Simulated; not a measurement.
## MgCdS4: competing structures

The calculation used an electronic-structure code, DFT PBE, scalar-relativistic, plane waves, PAW. All cells share a 420 eV cutoff and Γ-centred k meshes spaced at most about 0.3 Å⁻¹ (about 0.25 or finer for metals, 2π included). No spin polarisation.

The zero of energy is the elements' standard structures at the same level; no fitted shifts are applied.

Temperature and zero-point effects are left out. Larger cells and other orderings weren't all tried, so the list isn't exhaustive. The k mesh leaves some 4 meV/atom of noise in the energy of each metallic cell. Weakly bound directions are ill-defined at this level, which has no dispersion term (P-6m2 at 28.4 Å³/atom, P4/mmm at 34.5 Å³/atom), and this can change margins and order among such cells. The reference form of S is held partly by dispersion forces, which this level lacks.

Invented guesses were relaxed alike, and ends that match in structure were merged. ΔE counts from the first row. Coordination counts S atoms around Cd and Mg (those within 1.25 times the shortest such distance or 1.15 times the sum of covalent radii, 1.27 where that leaves under three; the shortest distance is added where it exceeds 1.18 times the sum of covalent radii). The ends were matched against large subsets of the Crystallography Open Database and the Materials Project, so a missing match doesn't prove that a structure is unreported.

```csv
#,reached from,type and space group,atoms,Å³/atom,coordination,ΔE (meV/atom),gap on mesh (eV),in databases
1,Na4TeSe type (P4/mmm),P4/mmm (No. 123),6,20.3,"Mg 8, Cd 8",0,0.00,no match
2,random cell,P-6m2 (No. 187),6,28.4,"Mg 9, Cd 3",105,0.00,no match
3,random cell,P4/mmm (No. 123),6,23.2,"Mg 8, Cd 16 from 3.7 Å",201,0.00,no match
4,random cell,P6/mmm (No. 191),6,24.2,"Mg 12 from 3.6 Å, Cd 12 from 3.4 Å",319,0.00,no match
5,HoBeCu4 type (P-6m2),P-6m2 (No. 187),6,21.5,"Mg 6, Cd 15 from 3.8 Å",344,0.00,no match
6,random cell,I4/mmm (No. 139),6,23.3,"Mg 4, Cd 4",351,0.00,no match
7,AlTlF4 type (P4/mmm),P4/mmm (No. 123),6,34.5,"Mg 8 from 3.5 Å, Cd 4",742,0.00,no match
```

The lowest: Space group P4/mmm (No. 123), tetragonal, a = 4.061 Å, c = 7.384 Å. Mg has 8 S at 2.70 Å; around Cd lie 8 S at 2.79 Å; around S lie 2 Mg at 2.70 Å, 2 Cd at 2.79 Å and 4 S at 2.87 Å. Its energy over the elements is −0.17 eV/atom. Whether it is stable depends on the other phases of the system, which aren't compared here. An observed structure of this formula, if there is one, may be missing.

```cif
data_structure
_symmetry_space_group_name_H-M 'P4/mmm'
_symmetry_Int_Tables_number 123
_cell_length_a 4.0613
_cell_length_b 4.0613
_cell_length_c 7.3839
_cell_angle_alpha 90.000
_cell_angle_beta 90.000
_cell_angle_gamma 90.000
_cell_volume 121.79
loop_
_atom_site_label
_atom_site_type_symbol
_atom_site_symmetry_multiplicity
_atom_site_Wyckoff_symbol
_atom_site_fract_x
_atom_site_fract_y
_atom_site_fract_z
_atom_site_occupancy
Mg1 Mg 1 d 0.50000 0.50000 0.50000 1
Cd1 Cd 1 a 0.00000 0.00000 0.00000 1
S1 S 4 i 0.50000 0.00000 0.74116 1
```

The second: Space group P-6m2 (No. 187), hexagonal, a = 4.477 Å, c = 9.802 Å. Around Mg lie 3 S at 2.59 Å and 6 S at 2.79 Å; Cd is surrounded by 3 S at 2.59 Å; S on a site of symmetry 3m is surrounded by 1 S at 2.07 Å, 3 S at 2.79 Å and 3 Mg at 2.79 Å; S on a site of symmetry -6m2 has 3 Mg at 2.59 Å and 6 S at 2.79 Å; 1 more site not described. Counting S atoms around Cd and Mg, the first has Mg 8, Cd 8 and the second has Mg 9, Cd 3. The second holds S–S pairs (shortest 2.07 Å); in the first the shortest S–S distance is 2.87 Å. Cells relaxed within their symmetry can be saddle points.

Space group P-6m2 (No. 187). a = 4.477 Å, b = 4.477 Å, c = 9.802 Å, α = 90.00°, β = 90.00°, γ = 120.00°
```
atom  site  symmetry       x       y       z
  Mg    1a      -6m2  0.0000  0.0000  0.0000
  Cd    1d      -6m2  0.3333  0.6667  0.5000
   S    2h       3m.  0.3333  0.6667  0.8942
   S    1e      -6m2  0.6667  0.3333  0.0000
   S    1f      -6m2  0.6667  0.3333  0.5000
```

Some candidate types were left out of the draw beforehand, so a known form may be missing.
